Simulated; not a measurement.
## The 3-layer graphene (ABC) between two gates

Aim: charge, voltage and capacitance of the 3-layer graphene (ABC) in a field-effect set-up.

Program: an electronic-structure code. Level of theory: plane-wave DFT, PBE-D3(BJ), built-in PAW. Results are calculated unless marked as measured.

Most raw output is cut from this account.

## Step 1: Starting point

The cell holds 6 atoms: 6 C. Its edges and angles: a = 2.467 Å, b = 2.467 Å, c = 44.400 Å, α = 90.0°, β = 90.0°, γ = 120.0°. Regions: layer 1: graphene, 2 atoms (2 C); layer 2: graphene, 2 atoms (2 C); layer 3: graphene, 2 atoms (2 C). Vacuum lies along c.

## Step 2: Relaxation

The starting cell is a guess, so the in-plane lattice and the atoms are relaxed first, with the slab cut off from its images along the normal.

Input file input.yaml:

```yaml
crystal:
  lattice:
    - [2.467, 0.0, 0.0]
    - [-1.2335, 2.1364846711, 0.0]
    - [0.0, 0.0, 44.4000000018]
  atoms:
    - { symbol: C, position: [0.6666666667, 0.3333333333, 0.4245495495] }
    - { symbol: C, position: [0.3333333333, 0.6666666667, 0.4245495495] }
    - { symbol: C, position: [0.0, 0.0, 0.5] }
    - { symbol: C, position: [0.6666666667, 0.3333333333, 0.5] }
    - { symbol: C, position: [0.3333333333, 0.6666666667, 0.5754504505] }
    - { symbol: C, position: [0.0, 0.0, 0.5754504505] }
  periodic: [true, true, false]
kpoints:
  mp_grid: { grid: [18, 18, 1] }
hamiltonian:
  xc: pbe
  dispersion: d3bj
scf:
  occupations: { method: fermi_dirac, width: 0.05 }
  convergence: { dr2_threshold: 1.0e-09 }
relax:
  f_tol: 0.004
  max_steps: 90
  cell: {}
output:
  write_potential: true
  write_density: true
  volumetric_format: npy
```

Run with:

```console
> dft run input.yaml --threads 4 --pin off --max-ram 12288MiB --backend cpu --events-out ev --progress --plain --runs-dir out
```

It took 9.1 s on 4 threads of Arm Neoverse V2, shared host; peak memory 0.59 GiB.

The steps of the relaxation:

| step | energy less that of the first step (eV) | largest force component (eV/Å) | volume (Å³) |
| --- | --- | --- | --- |
| 1 | 0.0000 | 0.0188 | 234.02 |
| 2 | -0.0007 | 0.0088 | 233.78 |
| 3 | -0.0009 | 0.0008 | 233.70 |
| 4* | -0.0008 | 0.0008 | 233.70 |

Relaxation steps marked * repeat the geometry before them on a plane-wave basis chosen anew for their cell, so energy and pressure can jump there.

The run keeps the 12 symmetry operations that it works with, so distortions that break them were not tested.

| cell as run | before | after | change |
| --- | --- | --- | --- |
| a (Å) | 2.467 | 2.465 | -0.1 % |
| b (Å) | 2.467 | 2.465 | -0.1 % |

The atoms that moved most (Å, along periodic axes as changes of fractional coordinates times the final cell, across vacuum about the mean position):

| atom | dx | dy | dz | length |
| --- | --- | --- | --- | --- |
| C2 | 0.000 | 0.000 | -0.040 | 0.040 |
| C5 | 0.000 | 0.000 | 0.040 | 0.040 |
| C6 | 0.000 | 0.000 | 0.040 | 0.040 |
| C1 | 0.000 | 0.000 | -0.040 | 0.040 |

The relaxed structure:

```xyz
6
Lattice="2.4653 0.0000 0.0000 -1.2326 2.1350 0.0000 0.0000 0.0000 44.4000" Properties=species:S:1:pos:R:3
C     1.2326    0.7117   18.8104
C     0.0000    1.4233   18.8099
C     0.0000    0.0000   22.2005
C     1.2326    0.7117   22.1995
C     0.0000    1.4233   25.5901
C     0.0000    0.0000   25.5896
```

This step gave:

```yaml
energy_at_zero_smearing: -1506.3889 eV
```

The lattice constant a goes from 2.467 to 2.465 Å.

## Step 3: Gated layer, added electrons 0, start network

The slab is cut off from its images along the normal. A charged sheet stands for each gate, the layer takes the opposite charge, and a barrier ahead of the sheet keeps electrons from leaking to it. The uncharged case sets the zero; a dense mesh is needed because few carriers fill a small part of the zone.

The cell differs from the one that the last finished run ended in (c 44.400 → 43.480 Å).

Input file input.yaml:

```yaml
crystal:
  lattice:
    - [2.4652920238, 0.0, 0.0]
    - [-1.2326460119, 2.1350055204, 0.0]
    - [0.0, 0.0, 43.4802139173]
  atoms:
    - { symbol: C, position: [0.6666666667, 0.3333333333, 0.4220431075] }
    - { symbol: C, position: [0.3333333333, 0.6666666667, 0.4220310423] }
    - { symbol: C, position: [0.0, 0.0, 0.5000121983] }
    - { symbol: C, position: [0.6666666667, 0.3333333333, 0.4999878017] }
    - { symbol: C, position: [0.3333333333, 0.6666666667, 0.5779689577] }
    - { symbol: C, position: [0.0, 0.0, 0.5779568925] }
  periodic: [true, true, false]
  symmetry: { detect: true }
kpoints:
  mp_grid: { grid: [114, 114, 1] }
  band_path:
    path: [[0, 0, 0], [0.5, 0, 0], [0.33333333, 0.33333333, 0], [0, 0, 0]]
    npoints: 16
hamiltonian:
  xc: pbe
  dispersion: d3bj
scf:
  occupations: { method: fermi_dirac, width: 0.02585 }
  convergence: { dr2_threshold: 1.0e-10 }
output:
  forces: true
  eigenvalues: true
  dos: { projected: true, e_range: [-3, 3], de: 0.01 }
  write_potential: true
  write_density: true
  volumetric_format: npy
  elf: true
external_charges:
  - { charge: 0, barrier: 10, axis: 3, height: 28.13, sigma: 0.25 }
  - { charge: 0, barrier: 10, axis: 3, height: 15.35, sigma: 0.25 }
```

It took 2.7 min on 4 threads; peak memory 3.8 GiB.

This step gave:

```yaml
potential_beyond_the_upper_barrier_and_gate_less_the_barrier_from_the_fermi_level: 4.235 eV
```

Running mean over a fixed 2.8 Å (it still follows the layers) of the planar mean; beyond a gate it holds the 10 eV model barrier. Table of electron's electrostatic potential energy less the Fermi level by z:

| z (Å) | electron's electrostatic potential energy less the Fermi level (eV) |
| --- | --- |
| 4 | 14.2 |
| 5 | 14.2 |
| 6 | 14.2 |
| 7 | 14.2 |
| 8 | 14.2 |
| 9 | 14.2 |
| 10 | 14.2 |
| 11 | 14.2 |
| 12 | 14.2 |
| 13 | 14.2 |
| 14 | 13.8 |
| 15 | 10.5 |
| 16 | 6.61 |
| 17 | -2.01 |
| 18 | -7.55 |
| 19 | -7.22 |
| 20 | -1.06 |
| 21 | -7.01 |
| 22 | -7.63 |
| 23 | -3.71 |
| 24 | -4.86 |
| 25 | -7.66 |
| 26 | -6.37 |
| 27 | 3.75 |
| 28 | 8.72 |
| 29 | 12.4 |
| 30 | 14.2 |
| 31 | 14.2 |
| 32 | 14.2 |
| 33 | 14.2 |
| 34 | 14.2 |
| 35 | 14.2 |
| 36 | 14.2 |
| 37 | 14.2 |
| 38 | 14.2 |
| 39 | 14.2 |

The density of states has structure finer than the step of the table below, so its rows give means over 0.1 eV, whole bins alone (the curve runs from -3 to 1.99 eV). Peaks (eV: height): -2.40: 1.75, -2.14: 1.61, 1.47: 1.73, 1.75: 2.09.

Table of density of states by energy, zero at the Fermi level; means over each step:

| energy (eV) | density of states (states/eV a cell) |
| --- | --- |
| -2.9 | 1.11 |
| -2.8 | 1.17 |
| -2.7 | 1.27 |
| -2.6 | 1.38 |
| -2.5 | 1.33 |
| -2.4 | 1.48 |
| -2.3 | 1.30 |
| -2.2 | 1.36 |
| -2.1 | 1.31 |
| -2.0 | 1.04 |
| -1.9 | 0.910 |
| -1.8 | 0.813 |
| -1.7 | 0.732 |
| -1.6 | 0.663 |
| -1.5 | 0.602 |
| -1.4 | 0.546 |
| -1.3 | 0.495 |
| -1.2 | 0.449 |
| -1.1 | 0.404 |
| -1.0 | 0.362 |
| -0.9 | 0.322 |
| -0.8 | 0.283 |
| -0.7 | 0.247 |
| -0.6 | 0.211 |
| -0.5 | 0.175 |
| -0.4 | 0.140 |
| -0.3 | 0.0995 |
| -0.2 | 0.0554 |
| -0.1 | 0.0449 |
| 0.0 | 0.0433 |
| 0.1 | 0.0364 |
| 0.2 | 0.0445 |
| 0.3 | 0.0819 |
| 0.4 | 0.138 |
| 0.5 | 0.176 |
| 0.6 | 0.217 |
| 0.7 | 0.261 |
| 0.8 | 0.308 |
| 0.9 | 0.362 |
| 1.0 | 0.423 |
| 1.1 | 0.495 |
| 1.2 | 0.588 |
| 1.3 | 0.722 |
| 1.4 | 1.04 |
| 1.5 | 1.43 |
| 1.6 | 1.23 |
| 1.7 | 1.45 |
| 1.8 | 1.54 |
| 1.9 | 1.46 |

Projected DOS per atom over height of the atomic layer and energy from the Fermi level. Layers: C2 C2 C2 from below.

Values in states/eV, 22 rows by 3 columns, each cell a mean:
```
0.242 0.227 0.242
0.227 0.198 0.227
0.179 0.214 0.179
0.096 0.101 0.096
0.066 0.068 0.066
0.046 0.047 0.046
0.030 0.031 0.030
0.014 0.015 0.014
0.007 0.005 0.007
0.009 0.009 0.009
0.023 0.023 0.023
0.036 0.036 0.036
0.050 0.050 0.050
0.065 0.065 0.065
0.082 0.083 0.082
0.103 0.104 0.103
0.128 0.131 0.128
0.169 0.176 0.169
0.224 0.229 0.224
0.245 0.203 0.245
0.213 0.228 0.213
0.185 0.188 0.185
```
Columns: height of the atomic layer (Å) from 18.4 to 25.1; rows upwards: energy from the Fermi level (eV) from -2.98 to 1.97.

Electronic bands along the path, in eV, zero at the Fermi level:

| point | band 9 | band 10 | band 11 | band 12 | band 13 | band 14 | band 15 | band 16 |
| --- | --- | --- | --- | --- | --- | --- | --- | --- |
| Γ | -3.03 | -3.03 | -3.03 | -3.03 | 4.27 | 4.99 | 6.61 | 8.32 |
| halfway | -5.26 | -5.07 | -5.05 | -5.04 | 6.14 | 6.78 | 7.07 | 7.23 |
| M | -6.41 | -2.63 | -2.40 | -2.15 | 1.46 | 1.75 | 1.94 | 7.25 |
| halfway | -8.21 | -2.03 | -1.80 | -1.55 | 1.34 | 1.51 | 1.58 | 9.73 |
| K | -10.56 | -0.33 | -0.33 | -0.01 | 0.00 | 0.31 | 0.31 | 10.53 |
| halfway | -6.41 | -5.91 | -5.34 | -4.72 | 6.20 | 6.37 | 6.52 | 6.77 |
| Γ | -3.03 | -3.03 | -3.03 | -3.03 | 4.27 | 4.99 | 6.61 | 8.32 |

Electrostatic potential energy in the ca plane at fractional y = 0.000, with atoms of C within 0.2 Å of it. With pseudopotentials it is smooth inside the atoms' cores, unlike the true potential.

Ten even steps from '0' (-54 eV) to '9' (10 eV), each cell a mean:
```
99998888888777888886101688886200578888899999
99998888887777888887435788887534788888899999
99998888887667788887666788887766788888899999
99998888887556788887666788887766788888899999
99998888887656788887666788887766788888899999
99998888887767788887546788887645788888899999
99998888887777888886202688887301678888899999
99998888888777888875000678886100578888899999
```
Columns run along c (16.0 Å, from fractional 0.32 to 0.69 of the cell; values clipped at the 3rd and 97th percentile), rows up along a (2.5 Å). Atoms in or near the plane, at fractional coordinates: C at (0.50, 0.00), C at (0.58, 0.00).

ELF in the ca plane at fractional y = 0.000, with atoms of C within 0.2 Å of it. It is the smooth field of the valence electrons, not physical close to the nuclei.

Values, 5 rows by 16 columns, each cell a mean:
```
0.00 0.00 0.01 0.08 0.18 0.06 0.26 0.55 0.57 0.12 0.57 0.56 0.32 0.01 0.00 0.00
0.00 0.00 0.04 0.41 0.73 0.31 0.17 0.69 0.53 0.07 0.56 0.69 0.21 0.01 0.00 0.00
0.00 0.00 0.06 0.56 0.89 0.43 0.14 0.56 0.43 0.06 0.44 0.55 0.16 0.01 0.00 0.00
0.00 0.00 0.02 0.27 0.52 0.20 0.21 0.72 0.59 0.09 0.61 0.72 0.25 0.01 0.00 0.00
0.00 0.00 0.00 0.03 0.07 0.03 0.28 0.39 0.51 0.13 0.51 0.40 0.34 0.02 0.00 0.00
```
Columns run along c (16.0 Å, from fractional 0.32 to 0.69 of the cell), rows up along a (2.5 Å). Atoms in or near the plane, at fractional coordinates: C at (0.50, 0.00), C at (0.58, 0.00).

Valence density in the ca plane at fractional y = 0.000, with atoms of C within 0.2 Å of it. It is the smooth field of the valence electrons, not physical close to the nuclei.

Ten even steps from '0' (0.0 e/Å³) to '9' (1.8 e/Å³), each cell a mean:
```
00000000000110000003797300002698310000000000
00000000001221000002685200002586200000000000
00000000002563100001454100001354200000000000
00000000013895100001343100001343100000000000
00000000013684100001353100001354100000000000
00000000001332100002575200001475200000000000
00000000000111000003796200002697310000000000
00000000000000000003797300002698410000000000
```
Columns run along c (16.0 Å, from fractional 0.32 to 0.69 of the cell), rows up along a (2.5 Å). Atoms in or near the plane, at fractional coordinates: C at (0.50, 0.00), C at (0.58, 0.00).

There is no gap.

## Step 4: Gated layer, added electrons -1×10¹³ per cm², start atoms

input.yaml, the sections that differ from step 3:

```yaml
total_charge: 0.005264
kpoints:
  mp_grid: { grid: [114, 114, 1] }
output:
  forces: true
  eigenvalues: true
  write_potential: true
  write_density: true
  volumetric_format: npy
external_charges:
  - { charge: 0, barrier: 10, axis: 3, height: 28.13, sigma: 0.25 }
  - { charge: -0.002632, axis: 3, height: 29.63, sigma: 0.42 }
  - { charge: 0, barrier: 10, axis: 3, height: 15.35, sigma: 0.25 }
  - { charge: -0.002632, axis: 3, height: 13.85, sigma: 0.42 }
# crystal, hamiltonian, scf: as in step 3
```

Elapsed: 3.1 min, on 4 threads; peak memory 3.8 GiB.

This step gave:

* energy at zero smearing: -1506.3616 eV
* potential beyond the upper barrier and gate, less the barrier, from the Fermi level: 4.672 eV

Against the uncharged case this takes -0.44 V.

## Step 5: Gated layer, added electrons -2×10¹³ per cm², start atoms

Edit input.yaml of step 4 so:

```diff
@@ -14,3 +14,3 @@
   symmetry: { detect: true }
-total_charge: 0.005264
+total_charge: 0.010526
 kpoints:
@@ -31,4 +31,4 @@
   - { charge: 0, barrier: 10, axis: 3, height: 28.13, sigma: 0.25 }
-  - { charge: -0.002632, axis: 3, height: 29.63, sigma: 0.42 }
+  - { charge: -0.005263, axis: 3, height: 29.63, sigma: 0.42 }
   - { charge: 0, barrier: 10, axis: 3, height: 15.35, sigma: 0.25 }
-  - { charge: -0.002632, axis: 3, height: 13.85, sigma: 0.42 }
+  - { charge: -0.005263, axis: 3, height: 13.85, sigma: 0.42 }
```

It took 3.1 min on 4 threads; peak memory 3.8 GiB; 12 min of CPU time.

Against the uncharged case this takes -0.86 V.

## Step 6: Gated layer, added electrons -4×10¹³ per cm², start atoms

Edit input.yaml of step 5 so:

```diff
@@ -14,3 +14,3 @@
   symmetry: { detect: true }
-total_charge: 0.010526
+total_charge: 0.021054
 kpoints:
@@ -31,4 +31,4 @@
   - { charge: 0, barrier: 10, axis: 3, height: 28.13, sigma: 0.25 }
-  - { charge: -0.005263, axis: 3, height: 29.63, sigma: 0.42 }
+  - { charge: -0.010527, axis: 3, height: 29.63, sigma: 0.42 }
   - { charge: 0, barrier: 10, axis: 3, height: 15.35, sigma: 0.25 }
-  - { charge: -0.005263, axis: 3, height: 13.85, sigma: 0.42 }
+  - { charge: -0.010527, axis: 3, height: 13.85, sigma: 0.42 }
```

Elapsed: 3.1 min, on 4 threads; peak memory 3.8 GiB.

Against the uncharged case this takes -1.61 V.

## Step 7: Gated layer, added electrons -7×10¹³ per cm², start atoms

Edit input.yaml of step 6 so:

```diff
@@ -14,3 +14,3 @@
   symmetry: { detect: true }
-total_charge: 0.021054
+total_charge: 0.036844
 kpoints:
@@ -31,4 +31,4 @@
   - { charge: 0, barrier: 10, axis: 3, height: 28.13, sigma: 0.25 }
-  - { charge: -0.010527, axis: 3, height: 29.63, sigma: 0.42 }
+  - { charge: -0.018422, axis: 3, height: 29.63, sigma: 0.42 }
   - { charge: 0, barrier: 10, axis: 3, height: 15.35, sigma: 0.25 }
-  - { charge: -0.010527, axis: 3, height: 13.85, sigma: 0.42 }
+  - { charge: -0.018422, axis: 3, height: 13.85, sigma: 0.42 }
```

The job ended after 3 min (4 threads; peak memory 3.8 GiB).

Against the uncharged case this takes -2.68 V.

## Step 8: Gated layer, added electrons -11×10¹³ per cm², start atoms

Edit input.yaml of step 7 so:

```diff
@@ -14,3 +14,3 @@
   symmetry: { detect: true }
-total_charge: 0.036844
+total_charge: 0.057898
 kpoints:
@@ -31,4 +31,4 @@
   - { charge: 0, barrier: 10, axis: 3, height: 28.13, sigma: 0.25 }
-  - { charge: -0.018422, axis: 3, height: 29.63, sigma: 0.42 }
+  - { charge: -0.028949, axis: 3, height: 29.63, sigma: 0.42 }
   - { charge: 0, barrier: 10, axis: 3, height: 15.35, sigma: 0.25 }
-  - { charge: -0.018422, axis: 3, height: 13.85, sigma: 0.42 }
+  - { charge: -0.028949, axis: 3, height: 13.85, sigma: 0.42 }
```

Wall time 3 min (4 threads); peak memory 3.8 GiB.

Against the uncharged case this takes -4.07 V.

## Step 9: Gated layer, added electrons 2×10¹³ per cm²

input.yaml, the sections that differ from step 8:

```yaml
total_charge: -0.010526
kpoints:
  mp_grid: { grid: [114, 114, 1] }
  band_path:
    path: [[0, 0, 0], [0.5, 0, 0], [0.33333333, 0.33333333, 0], [0, 0, 0]]
    npoints: 16
output:
  forces: true
  eigenvalues: true
  dos: { projected: true, e_range: [-3, 3], de: 0.01 }
  write_potential: true
  write_density: true
  volumetric_format: npy
  elf: true
external_charges:
  - { charge: 0, barrier: 10, axis: 3, height: 28.13, sigma: 0.25 }
  - { charge: 0.005263, axis: 3, height: 29.63, sigma: 0.42 }
  - { charge: 0, barrier: 10, axis: 3, height: 15.35, sigma: 0.25 }
  - { charge: 0.005263, axis: 3, height: 13.85, sigma: 0.42 }
# crystal, hamiltonian, scf: as in step 8
```

It took 3.1 min on 4 threads; peak memory 3.9 GiB.

(Continued in part 2 of 2.)

[Logs are printed without paths, hosts, clocks, repeated set-up lines and the standing remarks that a program may print on its own settings, such as how far it seeks lower states.]

[Hosts, paths, dates, database ids (printed as entryN), source tags and the programs' standing remarks are cut or masked in the printed files.]

[Maps of the electrostatic potential energy from the program leave out the sawtooth potential of an applied field or a dipole correction, so their vacuum need not be flat; planar profiles and work functions include it.]

[The density of states shown here was stored with 400 of the rows of the run's finer table, so its peaks can read low, often by over a quarter, or be missed, and its means over a window can be off by a tenth or more.]
